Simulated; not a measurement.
# GeSe: the cell at several levels of theory

How does the equilibrium cell of GeSe (wurtzite) depend on the functional? It is relaxed with PBE, r2SCAN and PBEsol. This is a trial cell built on a prototype, not taken from a measured structure, and it needn't be the compound's ground state.

The runs shown are made with an electronic-structure code. PAW datasets, plane waves, zero pressure. Note: simulated data, non-magnetic, for a generated structure that need not be the stable one.

### 1 The cell

This is the cell as the run starts from it, not yet at rest; its lengths are not the crystal's.

The symmetry is P6_3mc (No. 186, hexagonal); a = 3.840 Å, c = 6.270 Å in the conventional setting, 20.02 Å³ an atom. Near Ge stand 4 Se at 2.35 Å; near Se stand 4 Ge at 2.35 Å.

Coordinates:

```xyz
4
Lattice="3.8398 0.0000 0.0000 -1.9199 3.3254 0.0000 0.0000 0.0000 6.2704" Properties=species:S:1:pos:R:3 pbc="T T T"
Ge    0.0000    2.2169    0.0000
Ge    1.9199    1.1085    3.1352
Se    0.0000    2.2169    2.3514
Se    1.9199    1.1085    5.4866
```

### 2 PBE: cell and atoms

Contents of input.yaml:

```yaml
crystal:
  lattice:
    - [3.8398201208, 0.0, 0.0]
    - [-1.9199100604, 3.3253817706, 0.0]
    - [0.0, 0.0, 6.2704262572]
  atoms:
    - { symbol: Ge, position: [0.3333333333, 0.6666666667, 0.0] }
    - { symbol: Ge, position: [0.6666666667, 0.3333333333, 0.5] }
    - { symbol: Se, position: [0.3333333333, 0.6666666667, 0.375] }
    - { symbol: Se, position: [0.6666666667, 0.3333333333, 0.875] }
kpoints:
  mp_grid: { grid: [12, 12, 4] }
hamiltonian:
  xc: pbe
scf:
  occupations: { method: fermi_dirac, width: 0.02 }
relax:
  f_tol: 0.005
  cell: {}
```

On the command line:

```sh
$ dft run input.yaml --threads 2 --pin off --max-ram 2211MiB --backend cpu --events-out ev --progress --plain --runs-dir out
```

After this run come: r2SCAN: cell and atoms; Relaxing with PBEsol.

**Question.** What will these runs give? Wanted: for each run, a; c; volume; space group; SCF geometries.

As calculated:

```
 level  a (Å)  c (Å)  volume (Å³/atom)  space group  SCF geometries
   PBE  4.786  5.880            29.164       P6_3mc              18
r2SCAN  4.759  5.831            28.591       P6_3mc               6
PBEsol  4.702  5.701            27.289       P6_3mc               7
```

From the start to the first minimum the volume moved by +45.7 %. The volume runs from PBEsol (least) to PBE (most), a spread of 6.9 %, or 2.2 % in length if all axes shared it alike. The meshes differ: PBE 12×12×4, r2SCAN 6×6×4, PBEsol 6×6×4.

Wall-clock times with 4 atoms in the input: PBEsol relaxation, 31 s; r2SCAN relaxation, 58 s; PBE relaxation, 2.7 min. They ran on 2 threads of Arm Neoverse V1. This isn't a like-for-like benchmark. The hosts were shared, so the times are rough. The program was a development build.
